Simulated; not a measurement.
# MoP: from a first guess to the relaxed rocksalt type

First guess:

```yaml
crystal:
  lattice:
    - [0.00000, 2.45066, 2.45066]
    - [2.45066, 0.00000, 2.45066]
    - [2.45066, 2.45066, 0.00000]
  atoms:
    - { symbol: Mo, position: [0.00000, 0.00000, 0.00000] }
    - { symbol: P, position: [0.50000, 0.50000, 0.50000] }
```

The calculation used an electronic-structure code, DFT, PBE, PAW with the program's default frozen-core files, scalar-relativistic.

Cell and atoms relax within the symmetry of the start on a 12×12×12 k mesh with 0.05 eV Fermi–Dirac smearing.

The start is built from a prototype, known or not as a phase of this compound; the cutoff is 420 eV.

Spin polarisation is left out, and whether a magnetic state lies lower isn't shown here.

(1) What is the pressure of the first guess?

(2) What does it relax to?

(3) How much energy does the relaxation release?

Results:

(1) 6.14 GPa.

(2) a = 4.952 Å, b = 4.952 Å, c = 4.952 Å, α = 90.00°, β = 90.00°, γ = 90.00° (conventional cell), 15.18 Å³ per atom:
Space group Fm-3m (No. 225). a = 4.952 Å, b = 4.952 Å, c = 4.952 Å, α = 90.00°, β = 90.00°, γ = 90.00°
```tsv
atom	site	symmetry	x	y	z
Mo	4a	m-3m	0.0000	0.0000	0.0000
P	4b	m-3m	0.5000	0.0000	0.0000
```

(3) 8 meV/atom.

Run time: the run behind this (2 atoms in its input) took 3.6 s on one thread (processor not recorded). The command was `dft run input.yaml --threads 1 --pin off --max-ram 2048MiB --backend cpu --events-out ev --progress --plain --runs-dir out`. The program was a development build.
